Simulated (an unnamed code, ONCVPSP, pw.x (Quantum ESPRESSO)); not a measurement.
**germanium (Ge): does the ONCV potential hold in the solid?**

ONCVPSP 4.0.1 input, shortened (lines: element, Z, core and valence counts, functional; n l f; lmax; l rc ep ncon nbas qcut; lloc lpopt rc5 dvloc0; l nproj debl; icmod fcfact rcfact), PBE, scalar-relativistic:

```
  Ge 32.00    6    2        4      upf
    1    0    2.00
    2    0    2.00
    2    1    6.00
    3    0    2.00
    3    1    6.00
    3    2   10.00
    4    0    2.00
    4    1    2.00
    1
    0    1.80    0.00    4    7    3.70
    1    1.80    0.00    4    7    3.70
    1    5    1.80    0.00
    0    2    0.90
    1    0    2.30
    3    3.75    1.60
```

Crystal test: diamond Ge in pw.x 7.5, no spin, 8³ k-points, Fermi–Dirac smearing 0.01 Ry, cutoffs 80/320 Ry. The reference is all-electron LAPW (unnamed code) with the same functional, mesh and smearing; V0 and B0 come from Birch–Murnaghan fits to the pressures at five volumes. Errors are pseudo minus all-electron; Δ is the rms difference of the E(V) curves that follow from these fits, minima aligned, over ±6 % about the mean V0. Mesh and smearing are coarse, so the numbers serve the comparison and aren't converged zero-temperature values; the lattice is a test structure that the element need not adopt.

```
V (Å³/atom)  P all-electron (GPa)  P pseudo (GPa)
     22.753                  3.34           -0.03
     23.352                  1.55           -1.64
     23.951                  0.00           -3.02
     24.550                 -1.34           -4.22
     25.149                 -2.50           -5.26
```

All-electron: a0 = 5.765 Å (V0 = 23.95 Å³/atom), B0 = 57.6 GPa.

Pseudopotential: mean pressure error (GPa): -3.05. The pressure does not cross zero within the volumes sampled, so no fit is given. This is a poor potential for the solid.

Task: At the middle volume, how do free energy and pressure move when the wave cutoff is lowered (ecutrho kept at four times it)?

Result:

```
cutoff (Ry)  shift of F (meV/atom)  shift of P (GPa)
         36                  +34.1             -0.12
         48                  +28.0             -0.08
         64                   +8.9             -0.23
```

The run at the middle volume (29 k-points, 7 iterations) took about 15 s on one core of a shared host (Intel(R) Xeon(R) Processor @ 2.60GHz, 24 threads, 31 GiB, load 6).
